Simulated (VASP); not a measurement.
Input of a VASP 6.6.1 run:

Contents of INCAR:

```
ALGO = Fast
EDIFF = 1E-7
ENCUT = 520
GGA = PE
ISIF = 2
ISMEAR = 0
ISYM = 0
IVDW = 12
LASPH = True
LCHARG = False
LREAL = False
LWAVE = False
NBANDS = 20
NELM = 80
PREC = Accurate
SIGMA = 0.01
```

File KPOINTS:

```
k-points
0
Gamma
  1 1 1
```

The input POSCAR:

```
H3C3Cl                                  
1.0
   14.5438257926      0.0000000000      0.0000000000
    0.0000000000     15.0438257926      0.0000000000
    0.0000000000      0.0000000000     15.5438257926
  C               Cl              H             
     3     1     3
Selective dynamics
Direct
     0.5747489788000024    0.4197757299000031    0.5307713942999968   F   F   F
     0.5194940365829439    0.4759317160596336    0.5099616349806922   T   T   T
     0.4530978380196203    0.5425098189856398    0.4852682466343077   T   T   T
     0.5070640420755060    0.6450796838036741    0.4511122269732024   T   T   T
     0.6242294279020585    0.3705885341518627    0.5490070062565697   T   T   T
     0.4077176075263048    0.5598839423940642    0.5391682950567935   T   T   T
     0.4107684839035208    0.5199255523886261    0.4310079962448125   T   T   T
```

Potentials or basis: VASP PAW PBE potentials, release 64 (C, Cl, H).

Launch:

```console
$ cat potpaw_PBE.64/C/POTCAR potpaw_PBE.64/Cl/POTCAR potpaw_PBE.64/H/POTCAR > POTCAR
$ mpirun -np 4 vasp_gam > vasp.out
```

**Question.** Estimate the gap between the frontier levels.

**Answer.** 5.22 eV.

**Question.** Predict the dispersion energy per atom.

**Answer.** -0.019 eV.

**Question.** What does it give for the largest force?

**Answer.** 0.058 eV/Å.

Forces in eV/Å, atoms in the order of the input:
```
C    0.037 -0.015  0.006
C    0.025 -0.007  0.003
C   -0.054  0.019 -0.006
Cl  -0.008 -0.019  0.006
H   -0.034  0.013 -0.006
H    0.018 -0.002 -0.022
H    0.017  0.012  0.018
```

Caveat: the standard files for N, O and F lose accuracy on very short bonds. PBE gaps usually lie below the measured ones, often by a third to a half.

The PBE+D3(BJ) single point behind this (7 atoms in its input) took 72 s of wall time on 4 MPI ranks of Intel Xeon 6975P-C (Granite Rapids). The host was shared with other jobs, which can slow a run.
